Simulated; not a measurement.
Notes on CuAgSe4

```xyz
12
Lattice="4.3662 0.0680 0.0137 0.1173 7.5652 0.0028 -0.4500 -0.0044 8.3984" Properties=species:S:1:pos:R:3 pbc="T T T"
Ag    2.0171    7.4958    8.3501
Ag    2.1826    3.8685    0.1559
Se    0.0798    1.7159    5.5248
Se    3.9264    5.6687    3.0430
Se    1.6223    0.1184    5.8584
Se    2.3890    3.8758    2.7156
Se    2.5065    7.4329    2.7092
Se    1.6113    3.6808    5.8611
Cu    4.1135    1.9111    2.9069
Cu   -0.1516    5.5204    5.5663
Se    0.5902    1.7594    0.4793
Se    3.2920    5.7841    8.0176
```

Method: r2SCAN, no spin polarisation; PAW, plane waves to 500 eV, 4×3×2 (shifted by 0.5, 0.5, 0 steps) mesh, fermi-dirac occupations (width 0.1 eV), atoms fixed.

- Stress: The pressure is -0.2 GPa (compression positive), so with the atoms held at these fractions the cell is close to zero pressure; the forces are large, so a full relaxation may end otherwise. The principal stresses -4.0, -3.6, 6.9 GPa differ, so its shape would change too.
- Electronic structure: It is a metal, with about 4.3 states/eV a cell as the mean within 0.25 eV of the Fermi level, mostly Se p (68 %) and Cu d (21 %).
- Contacts: Ag–Se at 2.16 Å: least valence density 0.93 e/Å³ and ELF 0.49 there. Se–Se at 2.25 Å: least valence density 0.82 e/Å³ and ELF 0.73 there. Se–Cu at 2.55 Å: least valence density 0.35 e/Å³ and ELF 0.28 there. Both are smooth PAW fields, read partly inside the augmentation spheres.
- Forces: The largest is on Ag1: 5.42 eV/Å, components (-3.19, 4.01, 1.79). It makes 169° with the line to a nearest neighbour, Se12 at 2.16 Å, pointing away from it.
- Formation energy: 0.10 eV an atom against the elements' usual phases (free molecules for gases, crystals otherwise, with no correction for O₂ or N₂), so at this geometry it isn't bound against them. Relaxing would lower it.

Origin: a cell with some sites substituted, so it need not be a known compound. Caveats: many states at the Fermi level without spin polarisation, so a magnetic state may lie lower; the k mesh is coarse if the cell is a metal; atoms or cell far from equilibrium.

The run behind this (12 atoms in its input) took 2.3 min (wall time) on 2 threads (processor not recorded). The program was a development build.
